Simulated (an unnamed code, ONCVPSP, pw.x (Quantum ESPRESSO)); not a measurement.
# pw.x on diamond Ge: one setting changed

Potential: optimised norm-conserving Vanderbilt (ONCV), ONCVPSP 4.0.1.1 (patched build), PBE; core [Ar] 3d10, reference 4s2 4p2; waves: 4s: rc 1.75 bohr, ncon 4, nbas 7, qcut 4.5 1/bohr, 2 projectors, debl 2.1 Ha; 4p: rc 2.45 bohr, ncon 5, nbas 9, qcut 3.1 1/bohr, 2 projectors, debl 0.8 Ha; d scattering state at 0.22 Ha: rc 2.30 bohr, ncon 4, nbas 7, qcut 4.4 1/bohr, 2 projectors, debl 2.7 Ha; local part: polynomial inside 1.30 bohr (lpopt 4, dvloc0 0 Ha); core correction: none.

The reference run (k-mesh 8³, cutoffs 50/200 Ry, Fermi–Dirac 0.01 Ry, mixing_beta 0.4, conv_thr 1e-9, no spin) gives 0.59 GPa at 23.951 Å³/atom, where all-electron LAPW gives 0.00 GPa. This run, with its own iteration cap, changes tot_charge to 3, a wrong or extreme entry chosen on purpose.

```
&control
  calculation='scf', prefix='x', pseudo_dir='./', outdir='./tmp', tstress=.true., disk_io='none'
/
&system
  ibrav=0, nat=2, ntyp=1, ecutwfc=50, ecutrho=200, nbnd=11,
  occupations='smearing', smearing='fd', degauss=0.01, tot_charge=3
/
&electrons
  conv_thr=1e-09, mixing_beta=0.4, electron_maxstep=70
/
ATOMIC_SPECIES
Ge 1.0 Ge.UPF
CELL_PARAMETERS angstrom
  0.00000000 2.88253474 2.88253474
  2.88253474 0.00000000 2.88253474
  2.88253474 2.88253474 0.00000000
ATOMIC_POSITIONS crystal
Ge 0.0000 0.0000 0.0000
Ge 0.2500 0.2500 0.2500
K_POINTS automatic
8 8 8 0 0 0
```

```bash
pw.x < Ge.scf.in > Ge.scf.out
```

**Question.** How does the run end?

**Answer.** It converges in 7 iterations; the free energy moves by -5.11 eV/atom and the pressure by -81.00 GPa. The cell is charged against a uniform background, so energy and pressure depend on the zero of the potential and are not those of the crystal.

```
Message from routine setup:
     using ibrav=0 with symmetry is DISCOURAGED, use correct ibrav instead
     lattice parameter (alat)  =       7.7035  a.u.
     unit-cell volume          =     323.2587 (a.u.)^3
     number of electrons       =         5.00
     number of Kohn-Sham states=           11
     kinetic-energy cutoff     =      50.0000  Ry
     charge density cutoff     =     200.0000  Ry
     scf convergence threshold =      1.0E-09
     Exchange-correlation= PBE
     number of k points=    29  Fermi-Dirac smearing, width (Ry)=  0.0100
     iteration #  1     ecut=    50.00 Ry     beta= 0.40
     total energy              =     -16.50658684 Ry
     estimated scf accuracy    <       0.04838291 Ry
     iteration #  2     ecut=    50.00 Ry     beta= 0.40
     total energy              =     -16.50475552 Ry
     estimated scf accuracy    <       0.01572384 Ry
     iteration #  3     ecut=    50.00 Ry     beta= 0.40
     total energy              =     -16.50507813 Ry
     estimated scf accuracy    <       0.00002754 Ry
     iteration #  4     ecut=    50.00 Ry     beta= 0.40
     total energy              =     -16.50509595 Ry
     estimated scf accuracy    <       0.00000860 Ry
     iteration #  5     ecut=    50.00 Ry     beta= 0.40
     total energy              =     -16.50509622 Ry
     estimated scf accuracy    <       0.00000017 Ry
     iteration #  6     ecut=    50.00 Ry     beta= 0.40
     total energy              =     -16.50509624 Ry
     estimated scf accuracy    <          2.9E-09 Ry
     iteration #  7     ecut=    50.00 Ry     beta= 0.40
     the Fermi energy is     2.6027 ev
!    total energy              =     -16.50509624 Ry
     estimated scf accuracy    <          2.0E-11 Ry
     smearing contrib. (-TS)   =      -0.00711698 Ry
     The total energy is F=E-TS. E is the sum of the following terms:
     one-electron contribution =       1.28434934 Ry
     hartree contribution      =       0.67577778 Ry
     xc contribution           =      -2.63552784 Ry
     ewald contribution        =     -15.82257854 Ry
     convergence has been achieved in   7 iterations
          total   stress  (Ry/bohr**3)                   (kbar)     P=     -804.10
     Message from routine punch:
     Nothing written, as per user request (disk_io='none')
```

The run took about 16 s on one core of a shared host (Neoverse-N1, 64 threads, 124 GiB, load 60).

Quantum ESPRESSO was version 7.5.
